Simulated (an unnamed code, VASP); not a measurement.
One calculation of AlN, two programs

```xyz
2
Lattice="2.9966 0.0000 0.0000 -1.4983 2.5951 0.0000 0.0000 0.0000 28.0000" Properties=species:S:1:pos:R:3 pbc="T T T"
Al    0.0000    1.7301   14.0000
N     1.4983    0.8650   14.0000
```

Change from the starting cell: biaxial strain -0.040, atoms relaxed.

Alike in both runs: functional PBE; dispersion D3(BJ); k mesh 9 × 9 × 1; occupations gaussian, width 0.02 eV; no spin polarisation.

The unnamed code relaxed the structure, and its values are those at the end. VASP's run is a single point on that final structure, the one shown.

|  | VASP | unnamed code |
| --- | --- | --- |
| version | VASP 6.6.1 | unnamed code |
| potentials or method | VASP PAW PBE potentials, release 64 (Al, N) | scalar-relativistic, plane waves, PAW |
| plane-wave cutoff (eV) | 520 | 420 |
| valence electrons in the cell | 8 | 8 |

```tsv
	VASP	unnamed code	unnamed code less VASP
gap on the k mesh at the Fermi level (eV)	3.22	3.22	+0.001
least direct gap on the mesh (eV)	3.77	3.77	+0.003
```

The functional is the same, so the differences come from potentials, cutoffs and numerics. The unnamed code warned: «stress_scf_threshold_loose».
